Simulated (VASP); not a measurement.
# Co: phonons at the zone centre

Co, P6_3/mmc (no. 194), 2 atoms in the cell. PBE, zone-centre phonons; PAW potentials Co (PBE set).

Geometry: relaxed with this functional.

## Input

INCAR:
```
  ADDGRID = False
  ALGO = Normal
  EDIFF = 1E-8
  ENCUT = 490
  GGA = PE
  IBRION = 6
  ISIF = 2
  ISMEAR = 1
  ISPIN = 2
  KPAR = 2
  LASPH = True
  LCHARG = False
  LMAXMIX = 4
  LORBIT = 11
  LREAL = False
  LWAVE = False
  MAGMOM = 2 2
  NELM = 120
  NFREE = 2
  NSW = 1
  POTIM = 0.015
  PREC = Accurate
  SIGMA = 0.2
```

KPOINTS:
```
Automatic mesh
0
Gamma
  18 18 10
  0 0 0
```

POSCAR:
```
Co
1.0
    2.4910309341      0.0000000000      0.0000000000
   -1.2455154670      2.1572960705      0.0000000000
    0.0000000000      0.0000000000      4.0250208743
Co
2
Direct
    0.6666666667      0.3333333333      0.7500000000
    0.3333333333      0.6666666667      0.2500000000
```

Commands:
```
cat potpaw_PBE.64/Co/POTCAR > POTCAR
mpirun -np 2 vasp_std > vasp.out
```

## Result

- Highest optical mode (cm⁻¹): 234
- Lowest optical mode (cm⁻¹, negative if imaginary): 150

Optical modes at the zone centre:

| cm⁻¹ |
|---|
| 150.5 |
| 150.5 |
| 233.6 |

Limits: the cell was relaxed beforehand at a higher cutoff and on a dense mesh; whether these settings would do for relaxing it wasn't tried.

VASP 6.6.1 took 523 s on 2 cores (Intel Xeon Platinum 8259CL @ 2.50GHz (Skylake/Cascade Lake)), a shared host.
